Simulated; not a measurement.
# Two states of RbVF3

```
CELL_PARAMETERS angstrom
4.21266 -0.02244 0.01266
-0.02244 4.08299 -0.05695
0.01266 -0.05695 4.14623
ATOMIC_POSITIONS crystal
Rb 0.94693 0.99073 0.00558
F 0.52759 0.46793 0.95485
F 0.95615 0.48285 0.54216
F 0.51359 0.99148 0.48493
V 0.50167 0.45998 0.50937
```

Method: PBE; PAW, plane waves to 420 eV, 4×5×4 (shifted by 0, 0, 0.5 steps) mesh, fermi-dirac occupations (width 0.1 eV), atoms fixed.

State A: no moments (no spin polarisation). State B: V5 up (collinear spin).

Q: Which state is lower, and how do they differ?

A: State B is lower by 294.2 meV an atom at zero smearing; in free energy at this smearing B lies -271.4 meV an atom from A.

| state | free energy (meV/atom) | largest moment in a small sphere (μB) | net moment (μB/cell) | gap on mesh (eV) | pressure (GPa) | largest force (eV/Å) |
| --- | --- | --- | --- | --- | --- | --- |
| A | 271.4 | 0.00 | 0.00 | metal | 8.1 | 3.30 |
| B | 0.0 | 1.98 | 3.00 | 0.81 | 11.5 | 3.65 |

Origin: a strained cell with displaced atoms, so it need not be a known compound. Caveats: an odd or shifted mesh can miss the band edges, so this level's true gap may be smaller; atoms or cell far from equilibrium; odd electron count without spin polarisation, so a magnetic state may lie lower; correlation that this level lacks may open a gap in such a compound; the k mesh is coarse if the cell is a metal.

Time and hardware: of two timed runs behind this (inputs of 5 atoms), the shorter took 5.1 s of wall time and the longer 40 s, on one thread (processor not recorded). The program was a development build.
